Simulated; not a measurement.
Computed with DFT PBE, scalar-relativistic, plane waves, PAW. All cells share a 420 eV cutoff and Γ-centred k meshes spaced about 0.3 Å⁻¹ or finer (0.25 for metals, 2π included). No spin polarisation in the final relaxations.

Temperature and zero-point effects are left out. All come from trial cells, and lower structures may exist.

Problem. These unrelaxed guesses for Hg₂SbI are each relaxed within their symmetry. Order them by the energy at which they end, lowest first.
A.

```cif
data_structure
_symmetry_space_group_name_H-M 'P4mm'
_symmetry_Int_Tables_number 99
_cell_length_a 4.8853
_cell_length_b 4.8853
_cell_length_c 6.1637
_cell_angle_alpha 90.000
_cell_angle_beta 90.000
_cell_angle_gamma 90.000
_cell_volume 147.10
loop_
_atom_site_label
_atom_site_type_symbol
_atom_site_symmetry_multiplicity
_atom_site_Wyckoff_symbol
_atom_site_fract_x
_atom_site_fract_y
_atom_site_fract_z
_atom_site_occupancy
Hg1 Hg 2 c 0.50000 0.00000 0.08194 1
Sb1 Sb 1 b 0.50000 0.50000 0.38367 1
I1 I 1 a 0.00000 0.00000 0.77485 1
```

B.

```cif
data_structure
_symmetry_space_group_name_H-M 'P6/mmm'
_symmetry_Int_Tables_number 191
_cell_length_a 5.8045
_cell_length_b 5.8045
_cell_length_c 4.4400
_cell_angle_alpha 90.000
_cell_angle_beta 90.000
_cell_angle_gamma 120.000
_cell_volume 129.55
loop_
_atom_site_label
_atom_site_type_symbol
_atom_site_symmetry_multiplicity
_atom_site_Wyckoff_symbol
_atom_site_fract_x
_atom_site_fract_y
_atom_site_fract_z
_atom_site_occupancy
Hg1 Hg 2 c 0.33333 0.66667 0.00000 1
Sb1 Sb 1 a 0.00000 0.00000 0.00000 1
I1 I 1 b 0.00000 0.00000 0.50000 1
```

C.

```cif
data_structure
_symmetry_space_group_name_H-M 'R3m:H'
_symmetry_Int_Tables_number 160
_cell_length_a 4.6430
_cell_length_b 4.6430
_cell_length_c 22.7222
_cell_angle_alpha 90.000
_cell_angle_beta 90.000
_cell_angle_gamma 120.000
_cell_volume 424.21
loop_
_atom_site_label
_atom_site_type_symbol
_atom_site_symmetry_multiplicity
_atom_site_Wyckoff_symbol
_atom_site_fract_x
_atom_site_fract_y
_atom_site_fract_z
_atom_site_occupancy
Hg1 Hg 3 a 0.00000 0.00000 0.12580 1
Hg2 Hg 3 a 0.33333 0.66667 0.29106 1
Sb1 Sb 3 a 0.00000 0.00000 0.00014 1
I1 I 3 a 0.33333 0.66667 0.16633 1
```

D.

```cif
data_structure
_symmetry_space_group_name_H-M 'I-4m2'
_symmetry_Int_Tables_number 119
_cell_length_a 4.4505
_cell_length_b 4.4505
_cell_length_c 14.8727
_cell_angle_alpha 90.000
_cell_angle_beta 90.000
_cell_angle_gamma 90.000
_cell_volume 294.58
loop_
_atom_site_label
_atom_site_type_symbol
_atom_site_symmetry_multiplicity
_atom_site_Wyckoff_symbol
_atom_site_fract_x
_atom_site_fract_y
_atom_site_fract_z
_atom_site_occupancy
Hg1 Hg 4 e 0.00000 0.00000 0.34238 1
Sb1 Sb 2 d 0.50000 0.00000 0.25000 1
I1 I 2 a 0.00000 0.00000 0.00000 1
```

Solution. C (ends in R3m, 0 meV/atom), A (ends in P4mm, 68 meV/atom), B (ends in P6/mmm, 110 meV/atom), D (ends in I-4m2, 127 meV/atom).

No dispersion correction is applied, so the spacing and binding between layers, chains or molecules are poorly described (R3m, P4mm), and this can change margins and order among such cells. Spin–orbit coupling, which can matter for Hg, I and Sb, is left out. Cells relaxed within their symmetry can be saddle points. Some types were kept out of the candidates beforehand, so the set may lack a known form.

Time and hardware: 8 of the runs behind this (PBE cell relaxation; inputs of 4 atoms) took 29 s to 9.7 min of wall time each (median 88 s), on one thread of Arm Neoverse V2. Launch command: `dft run input.yaml --threads 1 --pin off --max-ram 2560MiB --backend cpu --events-out ev --progress --plain --runs-dir out`. The hosts were shared, and the program was a development build.
